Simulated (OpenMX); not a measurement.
# AgAu (Fm-3m) in OpenMX: notebook

One crystal, AgAu, is run at these levels: PBE; tasks: single point.

Program: OpenMX 3.8.5. These are calculated values, not measurements. Logs are shortened: lines on timing, memory, paths and dates and some standing lists are left out, and cuts for length are marked.

## Step 1: The crystal as given

The structure is cubic, space group Fm-3m (No. 225). The conventional cell has a = 4.952 Å, b = 4.952 Å, c = 4.952 Å, α = 90.00°, β = 90.00°, γ = 90.00°. Around Ag (site symmetry m-3m) lie 6 Au at 2.48 Å. Au (site symmetry m-3m) is surrounded by 6 Ag at 2.48 Å.

The cell was built by a generator and needn't be a form met in nature.

## Step 2: Single point, PBE

Contents of AgAu.dat:

```
System.CurrrentDirectory             ./
System.Name                          AgAu
DATA.PATH                            ./DFT_DATA13
level.of.stdout                      1
level.of.fileout                     0
Species.Number                       2
<Definition.of.Atomic.Species
  Ag  Ag7.0-s3p2d2           Ag_PBE13
  Au  Au7.0-s3p2d2f1         Au_PBE13
Definition.of.Atomic.Species>

Atoms.Number                         2
Atoms.SpeciesAndCoordinates.Unit     FRAC
<Atoms.SpeciesAndCoordinates
    1  Ag    0.5000000000    0.5000000000    0.5000000000   8.500  8.500
    2  Au    0.0000000000    0.0000000000    0.0000000000   8.500  8.500
Atoms.SpeciesAndCoordinates>

Atoms.UnitVectors.Unit               Ang
<Atoms.UnitVectors
     0.0000000000    2.4759922094    2.4759922094
     2.4759922094    0.0000000000    2.4759922094
     2.4759922094    2.4759922094    0.0000000000
Atoms.UnitVectors>

scf.XcType                           GGA-PBE
scf.SpinPolarization                 off
scf.ElectronicTemperature            580.226
scf.energycutoff                     400.0
scf.maxIter                          100
scf.EigenvalueSolver                 band
scf.Kgrid                            7 7 7
scf.Mixing.Type                      rmm-diisk
scf.Init.Mixing.Weight               0.05
scf.Min.Mixing.Weight                0.001
scf.Max.Mixing.Weight                0.3
scf.Mixing.History                   25
scf.Mixing.StartPulay                8
scf.criterion                        1.0e-8
scf.stress.tensor                    on
MD.Type                              nomd
```

Potentials or basis: OpenMX 2013 PBE set, Ag7.0-s3p2d2, Au7.0-s3p2d2f1, grid cutoff 400 Ry.

Command:

```bash
$ openmx AgAu.dat -nt 1 > AgAu.std
```

AgAu.out:

```text
Required cutoff energy (Ryd) for 3D-grids = 400.0000
      Used cutoff energy (Ryd) for 3D-grids = 414.1912, 414.1912, 414.1912
  Num. of grids of a-, b-, and c-axes = 35, 35, 35

  Num.Grid1.    35
  Num.Grid2.    35
  Num.Grid3.    35

  Cell_Volume =    204.868092864370 (Bohr^3)
  GridVol     =      0.004778264557 (Bohr^3)
  Cell vectors (bohr) of the grid cell (gtv)
    gtv_a =  0.000000000000,  0.133684195018,  0.133684195018
    gtv_b =  0.133684195018,  0.000000000000,  0.133684195018
    gtv_c =  0.133684195018,  0.133684195018,  0.000000000000
    |gtv_a| =  0.189058001669
    |gtv_b| =  0.189058001669
    |gtv_c| =  0.189058001669

***********************************************************

***********************************************************
                  SCF history at MD= 1
***********************************************************

   SCF=   1  NormRD=  1.000000000000  Uele= -32.624021871837
   SCF=   2  NormRD=  0.945493403932  Uele= -32.737806456358
   SCF=   3  NormRD=  0.436453989954  Uele= -33.309259887017
   SCF=   4  NormRD=  0.272463393723  Uele= -33.501287737966
   SCF=   5  NormRD=  0.184769229840  Uele= -33.578365697399
   SCF=   6  NormRD=  0.128241697046  Uele= -33.611995834191
   SCF=   7  NormRD=  0.089356292034  Uele= -33.628428635704
   SCF=   8  NormRD=  0.062257175032  Uele= -33.637356910744
   SCF=   9  NormRD=  0.001534868222  Uele= -33.651407313304
   SCF=  10  NormRD=  0.000214958421  Uele= -33.653011051101
   SCF=  11  NormRD=  0.000166869929  Uele= -33.652972175749
   SCF=  12  NormRD=  0.000004879269  Uele= -33.652935850539
   SCF=  13  NormRD=  0.000000411095  Uele= -33.652938259855
   SCF=  14  NormRD=  0.000000060022  Uele= -33.652937832961
   SCF=  15  NormRD=  0.000000004130  Uele= -33.652937825540

***********************************************************
        Total energy (Hartree) at MD = 1
***********************************************************

  Uele.        -33.652937825540

  Ukin.         89.737402999379
  UH0.       -3082.263758535784
  UH1.           0.010134153214
  Una.         -67.128607486716
  Unl.         -23.596038979122
  Uxc0.        -15.909239918896
  Uxc1.        -15.909239918896
  Ucore.      2895.456487121447
  Uhub.          0.000000000000
  Ucs.           0.000000000000
  Uzs.           0.000000000000
  Uzo.           0.000000000000
  Uef.           0.000000000000
  UvdW           0.000000000000
  Utot.       -219.602860565375

  Note:
[... 19 lines left out ...]
  (see also PRB 72, 045121(2005) for the energy contributions)

  Chemical potential (Hartree)      -0.153353810991

***********************************************************
           Eigenvalues (Hartree) of SCF KS-eq.
***********************************************************

   Chemical Potential (Hatree) =  -0.15335381099147
   Number of States            =  34.00000000000001
   Eigenvalues
              Up-spin           Down-spin

   kloop=0
   k1=  -0.42857 k2=  -0.42857 k3=  -0.42857

    1   -2.23792207414351  -2.23792207414351
    2   -2.23760794752754  -2.23760794752754
    3   -2.23760786767788  -2.23760786767788
    4   -2.19986392438736  -2.19986392438736
    5   -2.19973676708213  -2.19973676708213
    6   -2.19973669131337  -2.19973669131337
[... 16 lines left out ...]
   23    0.41144316358589   0.41144316358589
   24    0.46697079195691   0.46697079195691
   [... 21 higher levels ...]

   kloop=1
   k1=  -0.42857 k2=  -0.42857 k3=  -0.28571

    1   -2.23865968061821  -2.23865968061821
    2   -2.23851590830886  -2.23851590830886
    3   -2.23828811825925  -2.23828811825925
    4   -2.19989262286040  -2.19989262286040
    5   -2.19913894851979  -2.19913894851979
    6   -2.19906721429298  -2.19906721429298
[... 16 lines left out ...]
   23    0.53955900644032   0.53955900644032
   24    0.55417374473829   0.55417374473829
   [... 21 higher levels ...]

   [... 169 further k-points ...]

   kloop=171
   k1=   0.00000 k2=  -0.00000 k3=   0.00000

    1   -2.23948147574784  -2.23948147574784
    2   -2.23944068796265  -2.23944068796265
    3   -2.23944060101650  -2.23944060101650
    4   -2.19865865068907  -2.19865865068907
    5   -2.19859522472610  -2.19859522472610
    6   -2.19859516066111  -2.19859516066111
[... 16 lines left out ...]
   23    0.51748150317194   0.51748150317194
   24    0.51749820114438   0.51749820114438
   [... 21 higher levels ...]

***********************************************************
                   Mulliken populations
***********************************************************

  Total spin moment (muB)   0.000000000

                    Up spin      Down spin     Sum           Diff
      1   Ag      8.270865088  8.270865088  16.541730175   0.000000000
      2   Au      8.729134912  8.729134912  17.458269825   0.000000000

 Sum of MulP: up   =    17.00000 down          =    17.00000
              total=    34.00000 ideal(neutral)=    34.00000

  Decomposed Mulliken populations

    1   Ag          Up spin      Down spin     Sum           Diff
            multiple
  s           0    0.197419549  0.197419549   0.394839097   0.000000000
   sum over m      0.197419549  0.197419549   0.394839097   0.000000000
  s           1    0.012453346  0.012453346   0.024906693   0.000000000
   sum over m      0.012453346  0.012453346   0.024906693   0.000000000
  s           2    0.001952308  0.001952308   0.003904617   0.000000000
   sum over m      0.001952308  0.001952308   0.003904617   0.000000000
   sum over m+mul  0.211825203  0.211825203   0.423650407   0.000000000
  px          0    0.998136167  0.998136167   1.996272334   0.000000000
  py          0    0.998136167  0.998136167   1.996272334   0.000000000
  pz          0    0.998136170  0.998136170   1.996272340   0.000000000
   sum over m      2.994408504  2.994408504   5.988817008   0.000000000
  px          1    0.084474952  0.084474952   0.168949905   0.000000000
  py          1    0.084474513  0.084474513   0.168949026   0.000000000
  pz          1    0.084474419  0.084474419   0.168948839   0.000000000
   sum over m      0.253423885  0.253423885   0.506847769   0.000000000
   sum over m+mul  3.247832388  3.247832388   6.495664777   0.000000000
  d3z^2-r^2   0    0.931961967  0.931961967   1.863923933   0.000000000
  dx^2-y^2    0    0.931961780  0.931961780   1.863923560   0.000000000
  dxy         0    0.977583659  0.977583659   1.955167319   0.000000000
  dxz         0    0.977583655  0.977583655   1.955167311   0.000000000
  dyz         0    0.977583663  0.977583663   1.955167326   0.000000000
   sum over m      4.796674724  4.796674724   9.593349449   0.000000000
  d3z^2-r^2   1   -0.005684264 -0.005684264  -0.011368527   0.000000000
  dx^2-y^2    1   -0.005684314 -0.005684314  -0.011368628   0.000000000
  dxy         1    0.008633792  0.008633792   0.017267584   0.000000000
  dxz         1    0.008633789  0.008633789   0.017267578   0.000000000
  dyz         1    0.008633768  0.008633768   0.017267537   0.000000000
   sum over m      0.014532772  0.014532772   0.029065543   0.000000000
   sum over m+mul  4.811207496  4.811207496   9.622414992   0.000000000

    2   Au          Up spin      Down spin     Sum           Diff
            multiple
  s           0    0.461285453  0.461285453   0.922570905   0.000000000
   sum over m      0.461285453  0.461285453   0.922570905   0.000000000
  s           1    0.014126323  0.014126323   0.028252645   0.000000000
   sum over m      0.014126323  0.014126323   0.028252645   0.000000000
  s           2   -0.000241137 -0.000241137  -0.000482274   0.000000000
   sum over m     -0.000241137 -0.000241137  -0.000482274   0.000000000
   sum over m+mul  0.475170638  0.475170638   0.950341276   0.000000000
  px          0    0.989636515  0.989636515   1.979273031   0.000000000
  py          0    0.989636525  0.989636525   1.979273051   0.000000000
  pz          0    0.989636526  0.989636526   1.979273052   0.000000000
   sum over m      2.968909567  2.968909567   5.937819133   0.000000000
  px          1    0.127274265  0.127274265   0.254548530   0.000000000
  py          1    0.127273478  0.127273478   0.254546955   0.000000000
  pz          1    0.127273349  0.127273349   0.254546699   0.000000000
   sum over m      0.381821092  0.381821092   0.763642185   0.000000000
   sum over m+mul  3.350730659  3.350730659   6.701461318   0.000000000
  d3z^2-r^2   0    0.934162848  0.934162848   1.868325697   0.000000000
  dx^2-y^2    0    0.934162788  0.934162788   1.868325577   0.000000000
  dxy         0    0.977074682  0.977074682   1.954149364   0.000000000
  dxz         0    0.977074665  0.977074665   1.954149329   0.000000000
  dyz         0    0.977074579  0.977074579   1.954149158   0.000000000
   sum over m      4.799549562  4.799549562   9.599099125   0.000000000
  d3z^2-r^2   1    0.004070654  0.004070654   0.008141308   0.000000000
  dx^2-y^2    1    0.004070692  0.004070692   0.008141384   0.000000000
  dxy         1    0.010454911  0.010454911   0.020909822   0.000000000
  dxz         1    0.010454893  0.010454893   0.020909785   0.000000000
  dyz         1    0.010454866  0.010454866   0.020909733   0.000000000
   sum over m      0.039506016  0.039506016   0.079012032   0.000000000
   sum over m+mul  4.839055579  4.839055579   9.678111157   0.000000000
  f5z^2-3r^2  0    0.007817113  0.007817113   0.015634227   0.000000000
  f5xz^2-xr^2 0    0.010937496  0.010937496   0.021874992   0.000000000
  f5yz^2-yr^2 0    0.010937497  0.010937497   0.021874994   0.000000000
  fzx^2-zy^2  0    0.012809733  0.012809733   0.025619466   0.000000000
  fxyz        0    0.002297471  0.002297471   0.004594943   0.000000000
  fx^3-3*xy^2 0    0.009689367  0.009689367   0.019378733   0.000000000
  f3yx^2-y^3  0    0.009689359  0.009689359   0.019378718   0.000000000
   sum over m      0.064178037  0.064178037   0.128356073   0.000000000
   sum over m+mul  0.064178037  0.064178037   0.128356073   0.000000000

***********************************************************
       xyz-coordinates (Ang) and forces (Hartree/Bohr)
***********************************************************

<coordinates.forces
  2
    1    Ag     2.47599   2.47599   2.47599  -0.000000000091  0.000000000000 -0.000000000000
    2    Au     0.00000   0.00000   0.00000   0.000000000090 -0.000000000000  0.000000000000
coordinates.forces>

***********************************************************
       Fractional coordinates of the final structure
***********************************************************

     1     Ag     0.50000000000000   0.50000000000000   0.50000000000000
     2     Au     0.00000000000000   0.00000000000000   0.00000000000000
```

Run time: 1.8 min. Hardware: 1 thread of Arm Neoverse V1, shared host; peak memory 0.8 GiB.

What came out:

| Property | Result |
| --- | --- |
| Free energy | -5975.7043 eV |
| Pressure | 72.2 GPa |
| Band gap on the k mesh | none (metal or under the smearing width) |
| Mulliken charges | Ag +0.46; Au -0.46 e |

Caveat: Mulliken charges move with the basis; the cell as given lies far from equilibrium; the basis of atomic orbitals isn't converged, which shifts pressures, moduli and gaps. The run has no spin-orbit coupling, so splittings on Au are missing.

(Part 1 of 3 ends here.)
